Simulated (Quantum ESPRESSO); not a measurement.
# SnGe (Fm-3m) in Quantum ESPRESSO: reference runs

Aim: a first look at SnGe with PBE, on the cell as given.

All numbers are computed with Quantum ESPRESSO 7.5; they aren't measurements. Logs are shortened: lines on timing, memory, paths and dates and some standing lists are left out, and cuts for length are marked.

## (1) The crystal as given

The structure is cubic, space group Fm-3m (No. 225). Conventional cell: a = 5.802 Å, b = 5.802 Å, c = 5.802 Å, α = 90.00°, β = 90.00°, γ = 90.00°. Sn (site symmetry m-3m) is surrounded by 6 Ge at 2.90 Å. Around Ge (site symmetry m-3m) lie 6 Sn at 2.90 Å.

The cell was built by a generator and needn't be a form met in nature.

## (2) Single point, PBE

The input, pw.in:

```
&CONTROL
  calculation = 'scf'
  prefix = 'pwscf'
  outdir = './tmp'
  pseudo_dir = './pseudo'
  tprnfor = .true.
  tstress = .true.
  disk_io = 'low'
/
&SYSTEM
  ibrav = 0
  nat = 2
  ntyp = 2
  ecutwfc = 60
  ecutrho = 480
  nbnd = 21
  occupations = 'smearing'
  smearing = 'fd'
  degauss = 0.00367493
/
&ELECTRONS
  conv_thr = 4d-10
  electron_maxstep = 120
  mixing_beta = 0.5
/
ATOMIC_SPECIES
Sn   118.7100 Sn_pbe_v1.uspp.F.UPF
Ge    72.6300 ge_pbe_v1.4.uspp.F.UPF
CELL_PARAMETERS angstrom
   0.0000000000    2.9011000000    2.9011000000
   2.9011000000    0.0000000000    2.9011000000
   2.9011000000    2.9011000000    0.0000000000
ATOMIC_POSITIONS crystal
Sn     0.5000000000    0.5000000000    0.5000000000
Ge     0.0000000000    0.0000000000    0.0000000000
K_POINTS automatic
8 8 8 0 0 0
```

The input, pp_density.in:

```
&INPUTPP
  prefix = 'pwscf'
  outdir = './tmp'
  filplot = 'density.dat'
  plot_num = 0
/
&PLOT
  nfile = 1
  filepp(1) = 'density.dat'
  iflag = 3
  output_format = 6
  fileout = 'density.cube'
/
```

The input, pp_potential.in:

```
&INPUTPP
  prefix = 'pwscf'
  outdir = './tmp'
  filplot = 'potential.dat'
  plot_num = 11
/
&PLOT
  nfile = 1
  filepp(1) = 'potential.dat'
  iflag = 3
  output_format = 6
  fileout = 'potential.cube'
/
```

Potentials or basis: SSSP 1.3 efficiency PBE.

Command:

```console
$ OMP_NUM_THREADS=1 pw.x -in pw.in > pw.out
$ OMP_NUM_THREADS=1 pp.x -in pp_density.in > pp_density.out
$ OMP_NUM_THREADS=1 pp.x -in pp_potential.in > pp_potential.out
```

pw.out:

```text
This program is part of the open-source Quantum ESPRESSO suite
     for quantum simulation of materials; please cite
         "P. Giannozzi et al., J. Phys.:Condens. Matter 21 395502 (2009);
         "P. Giannozzi et al., J. Phys.:Condens. Matter 29 465901 (2017);
         "P. Giannozzi et al., J. Chem. Phys. 152 154105 (2020);
     in publications or presentations arising from this work. More details at

     Message from routine setup:
     using ibrav=0 with symmetry is DISCOURAGED, use correct ibrav instead

     G-vector sticks info
     --------------------
     sticks:   dense  smooth     PW     G-vecs:    dense   smooth      PW
     Sum        1981    1003    301                58623    20539    3383

     Using Slab Decomposition

     bravais-lattice index     =            0
     lattice parameter (alat)  =       7.7531  a.u.
     unit-cell volume          =     329.5450 (a.u.)^3
     number of atoms/cell      =            2
     number of atomic types    =            2
     number of electrons       =        28.00
     number of Kohn-Sham states=           21
     kinetic-energy cutoff     =      60.0000  Ry
     charge density cutoff     =     480.0000  Ry
     scf convergence threshold =      4.0E-10
     mixing beta               =       0.5000
     number of iterations used =            8  plain     mixing
     Exchange-correlation=  SLA  PW   PBX  PBC
                           (   1   4   3   4   0   0   0)

     celldm(1)=   7.753121  celldm(2)=   0.000000  celldm(3)=   0.000000
     celldm(4)=   0.000000  celldm(5)=   0.000000  celldm(6)=   0.000000

     crystal axes: (cart. coord. in units of alat)
               a(1) = (   0.000000   0.707107   0.707107 )
               a(2) = (   0.707107   0.000000   0.707107 )
               a(3) = (   0.707107   0.707107   0.000000 )

     reciprocal axes: (cart. coord. in units 2 pi/alat)
               b(1) = ( -0.707107  0.707107  0.707107 )
               b(2) = (  0.707107 -0.707107  0.707107 )
               b(3) = (  0.707107  0.707107 -0.707107 )

     PseudoPot. # 1 for Sn read from file:
     Sn_pbe_v1.uspp.F.UPF
     Pseudo is Ultrasoft + core correction, Zval = 14.0
     Generated by new atomic code, or converted to UPF format
     Using radial grid of  891 points,  6 beta functions with:
                l(1) =   0
                l(2) =   0
                l(3) =   1
                l(4) =   1
                l(5) =   2
                l(6) =   2
     Q(r) pseudized with  6 coefficients,  rinner =    1.200   1.200   1.200
                                                       1.200   1.200

     PseudoPot. # 2 for Ge read from file:
     ge_pbe_v1.4.uspp.F.UPF
     Pseudo is Ultrasoft + core correction, Zval = 14.0
     Generated by new atomic code, or converted to UPF format
     Using radial grid of  873 points,  6 beta functions with:
                l(1) =   0
                l(2) =   0
                l(3) =   1
                l(4) =   1
                l(5) =   2
                l(6) =   2
     Q(r) pseudized with  8 coefficients,  rinner =    1.400   1.400   1.400
                                                       1.400   1.400

     atomic species   valence    mass     pseudopotential
     Sn               14.00   118.71000     Sn( 1.00)
     Ge               14.00    72.63000     Ge( 1.00)

     48 Sym. Ops., with inversion, found

   Cartesian axes

     site n.     atom                  positions (alat units)
         1        Sn     tau(   1) = (   0.7071068   0.7071068   0.7071068  )
         2        Ge     tau(   2) = (   0.0000000   0.0000000   0.0000000  )

     number of k points=    29  Fermi-Dirac smearing, width (Ry)=  0.0037
                       cart. coord. in units 2pi/alat
        k(    1) = (   0.0000000   0.0000000   0.0000000), wk =   0.0039062
        k(    2) = (   0.0883883   0.0883883  -0.0883883), wk =   0.0312500
        k(    3) = (   0.1767767   0.1767767  -0.1767767), wk =   0.0312500
        k(    4) = (   0.2651650   0.2651650  -0.2651650), wk =   0.0312500
        k(    5) = (  -0.3535534  -0.3535534   0.3535534), wk =   0.0156250
        k(    6) = (   0.1767767   0.0000000   0.0000000), wk =   0.0234375
[... 21 lines left out ...]
        k(   28) = (  -0.7071068   0.1767767  -0.0000000), wk =   0.0468750
        k(   29) = (  -0.7071068   0.3535534   0.0000000), wk =   0.0234375

     Dense  grid:    58623 G-vectors     FFT dimensions: (  60,  60,  60)

     Smooth grid:    20539 G-vectors     FFT dimensions: (  40,  40,  40)

     Initial potential from superposition of free atoms

     starting charge      26.9991, renormalised to      28.0000
     Starting wfcs are   18 randomized atomic wfcs +    3 random wfcs

     Self-consistent Calculation

     iteration #  1     ecut=    60.00 Ry     beta= 0.50
     Davidson diagonalization with overlap
     ethr =  1.00E-02,  avg # of iterations =  5.6

     total energy              =    -376.70150726 Ry
     estimated scf accuracy    <       0.75062353 Ry

     iteration #  2     ecut=    60.00 Ry     beta= 0.50
     Davidson diagonalization with overlap
     ethr =  2.68E-03,  avg # of iterations =  2.1
[... 36 lines left out ...]
     total energy              =    -376.86962153 Ry
     estimated scf accuracy    <          3.0E-09 Ry

     iteration #  8     ecut=    60.00 Ry     beta= 0.50
     Davidson diagonalization with overlap
     ethr =  1.07E-11,  avg # of iterations =  3.3

     End of self-consistent calculation

          k = 0.0000 0.0000 0.0000 (  2637 PWs)   bands (ev):

   -14.6303 -14.6303 -14.6100 -14.6100 -14.6100 -11.5837 -11.5837 -11.5801
   -11.5801 -11.5801  -1.8123   8.8859   9.9914   9.9914   9.9914  15.7934
    15.7934  15.7934  16.1658  16.1658  16.1658

          k = 0.0884 0.0884-0.0884 (  2616 PWs)   bands (ev):

   -14.6289 -14.6289 -14.6097 -14.6094 -14.6094 -11.5869 -11.5869 -11.5800
   -11.5780 -11.5780  -1.6101   7.3153  10.0047  10.0047  11.0429  14.7990
    14.7990  15.0424  16.0722  16.5872  16.5872
[... 13 lines left out ...]
          k =-0.3536-0.3536 0.3536 (  2536 PWs)   bands (ev):

   -14.6214 -14.6214 -14.6074 -14.6051 -14.6051 -11.6075 -11.6075 -11.5795
   -11.5642 -11.5642   1.0037   1.8531  10.7364  10.7364  11.4065  11.4065
    11.7682  12.8867  20.6471  21.3653  21.3653

          k = 0.1768 0.0000 0.0000 (  2621 PWs)   bands (ev):

   -14.6298 -14.6275 -14.6104 -14.6088 -14.6088 -11.5925 -11.5821 -11.5816
   -11.5769 -11.5769  -1.5428   7.3734   9.4567   9.4567  12.0845  13.0569
    15.0586  15.9331  15.9331  17.3371  17.3371

          k = 0.2652 0.0884-0.0884 (  2604 PWs)   bands (ev):

   -14.6281 -14.6249 -14.6101 -14.6074 -14.6072 -11.6013 -11.5855 -11.5818
   -11.5732 -11.5712  -1.0738   5.8761   9.1387   9.4592  11.3222  13.2379
    14.9400  15.2514  15.6362  18.2999  18.5100
[... 19 lines left out ...]
          k =-0.0884-0.2652 0.2652 (  2592 PWs)   bands (ev):

   -14.6260 -14.6228 -14.6084 -14.6072 -14.6062 -11.6022 -11.5962 -11.5787
   -11.5714 -11.5682  -0.5427   4.5169   8.3234  11.0209  11.8699  12.0646
    12.8083  15.7518  16.8563  17.5463  20.4107

          k = 0.0000-0.1768 0.1768 (  2605 PWs)   bands (ev):

   -14.6283 -14.6260 -14.6094 -14.6087 -14.6078 -11.5945 -11.5886 -11.5799
   -11.5764 -11.5730  -1.2742   6.2207   8.8858  10.6295  12.0571  13.1161
    13.4695  15.5082  16.5587  16.6470  18.3549

          k = 0.3536 0.0000 0.0000 (  2610 PWs)   bands (ev):

   -14.6286 -14.6241 -14.6113 -14.6060 -14.6060 -11.6108 -11.5852 -11.5784
   -11.5685 -11.5685  -0.7437   6.0213   8.4954   8.4954   9.4507  13.8575
    15.2531  16.6703  16.6703  19.8370  19.8370

          k = 0.4419 0.0884-0.0884 (  2590 PWs)   bands (ev):

   -14.6269 -14.6237 -14.6110 -14.6048 -14.6046 -11.6174 -11.5852 -11.5814
   -11.5646 -11.5627  -0.0349   4.8363   7.9020   8.2457   8.6721  14.0156
    16.1547  16.1743  16.9095  21.1599  21.2632
[... 7 lines left out ...]
          k =-0.0884-0.4419 0.4419 (  2582 PWs)   bands (ev):

   -14.6248 -14.6216 -14.6072 -14.6056 -14.6046 -11.6113 -11.5985 -11.5747
   -11.5682 -11.5626   1.3804   2.6004   6.4725   9.0189   9.8556  13.9191
    14.8791  17.5448  17.7174  19.1248  19.5132

          k = 0.0000-0.3536 0.3536 (  2582 PWs)   bands (ev):

   -14.6256 -14.6211 -14.6072 -14.6059 -14.6059 -11.6033 -11.6027 -11.5746
   -11.5686 -11.5675   0.2993   3.6856   6.8715  10.0177  10.8148  12.7425
    14.0800  16.6641  18.1044  18.2454  20.3393

          k = 0.5303-0.0000 0.0000 (  2586 PWs)   bands (ev):

   -14.6274 -14.6250 -14.6121 -14.6036 -14.6036 -11.6250 -11.5888 -11.5747
   -11.5590 -11.5590   0.4901   5.2220   6.4834   7.7670   7.7670  13.1162
    17.7116  17.7116  18.5794  21.0828  22.3795

          k =-0.0884-0.6187 0.6187 (  2580 PWs)   bands (ev):

   -14.6260 -14.6258 -14.6116 -14.6034 -14.6032 -11.6258 -11.5876 -11.5777
   -11.5578 -11.5566   1.2311   4.3643   5.4621   7.7363   8.1142  13.5375
    17.1551  17.5191  19.6000  22.1209  22.3477

          k = 0.0000-0.5303 0.5303 (  2586 PWs)   bands (ev):

   -14.6257 -14.6236 -14.6095 -14.6042 -14.6036 -11.6199 -11.5872 -11.5816
   -11.5621 -11.5585   1.7887   3.1193   5.3718   8.1585   8.8987  15.0857
    15.6882  16.6450  18.9414  20.5681  20.7457

          k =-0.7071 0.0000 0.0000 (  2586 PWs)   bands (ev):

   -14.6269 -14.6266 -14.6125 -14.6028 -14.6028 -11.6296 -11.5903 -11.5731
   -11.5548 -11.5548   1.4069   4.8382   5.0998   7.5055   7.5055  12.8681
    18.3132  18.3132  20.5082  22.0610  23.5742

          k = 0.3536 0.1768 0.0000 (  2585 PWs)   bands (ev):

   -14.6270 -14.6230 -14.6099 -14.6061 -14.6058 -11.6089 -11.5877 -11.5818
   -11.5687 -11.5671  -0.4791   4.9400   7.8928   9.5553  10.2989  13.8928
    14.7435  14.8963  16.9780  18.9616  20.7110

          k =-0.2652-0.4419 0.6187 (  2583 PWs)   bands (ev):

   -14.6252 -14.6219 -14.6085 -14.6055 -14.6048 -11.6119 -11.5947 -11.5785
   -11.5673 -11.5633   0.4778   3.5027   7.3997   8.4329  11.0306  12.7779
    15.3442  16.0608  17.0522  20.1015  20.7425
[... 13 lines left out ...]
          k =-0.0884-0.4419 0.6187 (  2587 PWs)   bands (ev):

   -14.6259 -14.6229 -14.6088 -14.6054 -14.6032 -11.6173 -11.5901 -11.5793
   -11.5667 -11.5570   1.6538   3.1119   5.9589   6.8999  10.5392  13.8625
    15.4946  17.8289  18.2831  19.3296  22.6445

          k = 0.0000-0.3536 0.5303 (  2578 PWs)   bands (ev):

   -14.6257 -14.6219 -14.6071 -14.6067 -14.6037 -11.6127 -11.5956 -11.5734
   -11.5718 -11.5593   1.4408   3.0026   6.1242   7.4038  11.5621  12.5552
    16.6499  16.7804  18.0090  18.8616  21.1095

          k =-0.7071 0.1768-0.0000 (  2580 PWs)   bands (ev):

   -14.6267 -14.6246 -14.6109 -14.6040 -14.6028 -11.6241 -11.5856 -11.5808
   -11.5606 -11.5548   1.6319   4.0141   5.1053   6.8925   9.2351  13.9732
    15.8135  18.6118  19.3546  20.8689  23.2298

          k =-0.7071 0.3536 0.0000 (  2580 PWs)   bands (ev):

   -14.6267 -14.6224 -14.6072 -14.6072 -14.6028 -11.6155 -11.5917 -11.5737
   -11.5737 -11.5548   2.0269   3.1217   5.8592   5.8592  12.1160  12.4849
    16.4647  16.4647  19.4618  19.4618  23.7857

     the Fermi energy is     9.6790 ev

!    total energy              =    -376.86962153 Ry
     estimated scf accuracy    <          3.0E-10 Ry
     smearing contrib. (-TS)   =      -0.00037377 Ry
     internal energy E=F+TS    =    -376.86924777 Ry

     The total energy is F=E-TS. E is the sum of the following terms:
     one-electron contribution =    -183.78680042 Ry
     hartree contribution      =     115.62738551 Ry
     xc contribution           =    -105.83444030 Ry
     ewald contribution        =    -202.87539256 Ry

     convergence has been achieved in   8 iterations

     Forces acting on atoms (cartesian axes, Ry/au):

     atom    1 type  1   force =    -0.00000000    0.00000000   -0.00000000
     atom    2 type  2   force =     0.00000000   -0.00000000    0.00000000

     Total force =     0.000000     Total SCF correction =     0.000000

     Computing stress (Cartesian axis) and pressure

          total   stress  (Ry/bohr**3)                   (kbar)     P=       -0.31
  -0.00000209   0.00000000   0.00000000           -0.31        0.00        0.00
   0.00000000  -0.00000209   0.00000000            0.00       -0.31        0.00
   0.00000000   0.00000000  -0.00000209            0.00        0.00       -0.31

=------------------------------------------------------------------------------=
   JOB DONE.
=------------------------------------------------------------------------------=
```

It took 37 s on 1 thread of Arm Neoverse V1, shared host; peak memory 0.26 GiB.

What came out:

```yaml
Free_energy: -5127.5724 eV
Pressure: 0.0 GPa
Band_gap_on_the_k_mesh: none (metal or under the smearing width)
```

Levels at points of the mesh, in eV from the Fermi level:
```csv
k point,band 12,band 13,band 14,band 15,band 16,band 17
"(0.00, 0.00, 0.00)",-0.79,0.31,0.31,0.31,6.11,6.11
"(0.00, 0.00, -0.50)",-7.83,1.06,1.06,1.73,1.73,2.09
"(0.00, -0.50, -0.50)",-4.84,-4.58,-2.17,-2.17,3.19,8.63
```
